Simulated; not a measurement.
input.yaml

```yaml
crystal:
  lattice:
    - [3.5902820628, 0.0, 0.0]
    - [-1.7951410314, 3.1092754731, 0.0]
    - [0.0, 0.0, 5.6419406004]
  atoms:
    - { symbol: Tl, position: [0.3333333333, 0.6666666667, 0.25] }
    - { symbol: Tl, position: [0.6666666667, 0.3333333333, 0.75] }
hamiltonian:
  xc: pbe
  pseudopotentials:
    kind: paw
    paw:
      Tl: "pseudopotentials/Tl.paw"
basis:
  ecutwfc: 500
  fft_grid_basis: typed
kpoints:
  mp_grid: { grid: [10, 10, 6], shift: [0, 0, 0] }
magnetization:
  spin_polarized: false
scf:
  occupations: { method: fermi_dirac, width: 0.1 }
  lower_state_search: "off"
output:
  stress: true
```

and its output:

```
Engine: dft, x86_64-unknown-linux-gnu
Pseudopotentials: kind: paw
Pseudopotential: Tl, paw, valence charge 13, recommended cutoff 420 eV (normal) 
Functional definition: PBE
  parameter kappa = 0.804
  parameter beta = 0.06672455060314922
  exchange = pbe_x(kappa = kappa, mu = beta*pi^2/3)
  correlation = pbe_c(beta = beta)
Crystal: 2 atoms, lattice volume = 62.982 Å³
Basis set: ecut = 500 eV, 1617 PW (Γ)
Bands: 17, of which v1, the nominal top of the filled ones, is band 13 counted from 1 (12 counted from 0)
Symmetry: 24 space group operations
Space group: P63/mmc (ITA 194), of the structure as read, at distance tolerance 4.0e-5 Å
k-points: 56 of 600
Non-local potential: Tl, projectors of the file, l = 0: 2, l = 1: 2, l = 2: 2, l = 3: 1
PAW form: soft (Blöchl's): semilocal exchange-correlation on the pseudo side does not see the compensation charge
PAW one-centre angular grid: Tl, 590 points (default); XC on 64 Gauss nodes
Initial density: superposition of atomic densities (neutral atoms: chi_scale 0, normalization atom), corrected by the library's trained network
Initial wavefunctions: pseudopotential atomic-orbital guess
Functional: x = pbe(κ = 0.804, μ = 0.2195149727645171), c = pbe(β = 0.06672455060314922)
SCF iter   1: F=—  HF=-22888.328792 eV  |F-HF|=—  |Δ(HF+E_count)|=         —  Δρ=7.26e-4  dr2=2.86e-4  ethr=1.77e-3  ⟨swp⟩=6.2  Hψ=4765  notcnv=0
SCF iter   2: F=—  HF=-22888.327087 eV  |F-HF|=—  |Δ(HF+E_count)|=   1.71e-3  Δρ=4.01e-4  dr2=1.02e-4  ethr=1.10e-6  ⟨swp⟩=2.2  Hψ=2036  notcnv=0
SCF iter   3: F=—  HF=-22888.327132 eV  |F-HF|=—  |Δ(HF+E_count)|=   4.50e-5  Δρ=1.63e-4  dr2=2.41e-5  ethr=3.93e-7  ⟨swp⟩=1.8  Hψ=1031  notcnv=0
SCF iter   4: F=—  HF=-22888.327134 eV  |F-HF|=—  |Δ(HF+E_count)|=   2.31e-6  Δρ=4.45e-5  dr2=7.29e-7  ethr=9.28e-8  ⟨swp⟩=2.1  Hψ=1162  notcnv=0
iter 5 did not close the SCF: its close was put off for the readings that it lacked (scf_convergence_deferred on its scf_iter line)
SCF iter   5: F=-22888.327135 eV  HF=-22888.327135 eV  |F-HF|=1.61e-8  |Δ(HF+E_count)|=   9.30e-7  Δρ=7.56e-6  dr2=3.05e-8  ethr=2.80e-9  ⟨swp⟩=2.0  Hψ=1679  notcnv=0
SCF iter   6: F=-22888.327135 eV  HF=-22888.327135 eV  |F-HF|=2.44e-10  |Δ(HF+E_count)|=   2.25e-8  Δρ=2.18e-6  dr2=3.30e-9  ethr=1.17e-10  ⟨swp⟩=1.8  Hψ=3029  notcnv=0
SCF 1 converged in 6 iterations: F = -22888.327135 eV  dr2 = 3.30e-9
SCF converged after 6 iterations
Free energy (F): -22888.327135 eV
Harris-Foulkes:  -22888.327135 eV  (|F-HF|=2.44e-10)
Internal energy: -22888.292961 eV  (E = F + TS)
E sigma→0 (E₀):  -22888.310048 eV
Entropy (-TS):   -0.034174 eV (-17.087 meV/atom)
Fermi energy:    9.143190 eV
--- Per-component energies (eV) ---
  E_band       = -15.664297
  E_kinetic    = 666.067129
  E_local      = -1861.442978  (includes V_loc(G=0)·N_el)
  E_nonlocal   = 634.231119
  E_hartree    = 686.966309
  E_xc         = -461.027988
  E_vxc        = -283.624324  (∫ρ·V_xc dr)
  E_paw        = -20327.871314  (= ΣΔE_a)
  E_vpaw       = -544.826006  (= ΣTr[D̂ρ^β])
  E_aug_tail   = 0.000035  (compensation charges beyond the density's cutoff)
  E_ewald      = -2225.215274
  E_smearing   = -0.034174  (= −TS)
  E_closure    = 0.000000  (closes the sum)
  Σ components = -22888.327135   (vs F -22888.327135, Δ=0.00e0)
--- Stress (GPa, compression-positive) ---
       -0.131730       0.000000       0.000000
        0.000000      -0.131730       0.000000
        0.000000       0.000000       0.212543
  P = ⅓ Tr σ = -0.0170 GPa (-0.170 kbar)
```

Launched by

```sh
dft run input.yaml --threads 1 --pin off --max-ram 3584MiB --backend cpu --events-out ev --progress --plain --runs-dir out
```

On 1 thread of Intel(R) Xeon(R) Platinum 8259CL CPU @ 2.50GHz (Skylake/Cascade Lake) (shared host) this took about 4 s of wall time and 4 s of CPU time.
